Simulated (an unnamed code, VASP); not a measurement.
## One cell, several codes and potentials: AuIO

System: AuIO (dumbbells prototype, strained and with displaced atoms), 3 atoms in the cell.

```xyz
3
Lattice="-3.4091 0.0175 3.5802 -0.1462 3.3209 3.4515 -3.4754 3.5159 -0.0488" Properties=species:S:1:pos:R:3 pbc="T T T"
I    -4.7123    3.9801    4.1903
Au   -7.6938    6.8073    7.2863
O    -8.9190    7.9694    8.2272
```

All runs use PBE with spin–orbit coupling; k-mesh 2×2×2 shifted by (0.5, 0.5, 0.5) steps; Fermi–Dirac smearing of 0.15 eV. VASP pressures are printed at a fixed basis; the unnamed code's pressures include its basis correction.

```csv
run,pressure (GPa),Fx on O3 (eV/Å)
"unnamed-code norm-conserving, 1143 eV",-2.30,-0.557
"unnamed code hand-made PAW, 930 eV",-2.23,-0.558
"VASP, I/Au/O, 680 eV",-2.19,-0.661
"VASP, I/Au/O, 520 eV",-2.16,-0.665
```

Task: What does the all-electron calculation give for these quantities?

Result: unnamed-code all-electron LAPW: pressure -2.24 GPa, Fx on O3 -0.556 eV/Å. All forces:

```tsv
atom	Fx (eV/Å)	Fy (eV/Å)	Fz (eV/Å)
I1	0.208	-0.145	-0.187
Au2	0.348	-0.286	0.217
O3	-0.556	0.431	-0.029
```

In another electronic state than the all-electron run, or far from it: VASP, I/Au/O, 680 eV; VASP, I/Au/O, 520 eV.

The k-mesh is coarse, so these values belong to this mesh and can lie far from the converged ones. The elements were drawn onto a prototype; most such cells aren't known phases.

Launch command: `vasp_ncl`.
